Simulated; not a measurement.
A run of the program is set up as follows.

Contents of input.yaml:

```yaml
crystal:
  lattice:
    - [0.0, 3.31059896, 3.31059896]
    - [3.31059896, 0.0, 3.31059896]
    - [3.31059896, 3.31059896, 0.0]
  atoms:
    - { symbol: Pd, position: [0.0, 0.0, 0.0] }
    - { symbol: Te, position: [0.25, 0.25, 0.25] }
hamiltonian:
  xc: pbe
  pseudopotentials: { kind: paw }
kpoints:
  mp_grid: { grid: [7, 7, 7] }
scf:
  occupations: { method: fermi_dirac, width: 0.05 }
output:
  forces: true
  stress: true
  eigenvalues: true
```

Potentials or basis: built-in PAW.

The run is started by

```sh
$ dft run input.yaml --threads 2 --pin off --max-ram 5632MiB --backend cpu --events-out ev --progress --plain --runs-dir out
```

**Question.** What does it give for the band gap on the k mesh?

**Answer.** None (metal or under the smearing width).

**Question.** Predict the pressure.

**Answer.** -9.0 GPa.

The run has no spin-orbit coupling, so splittings on Te are missing.
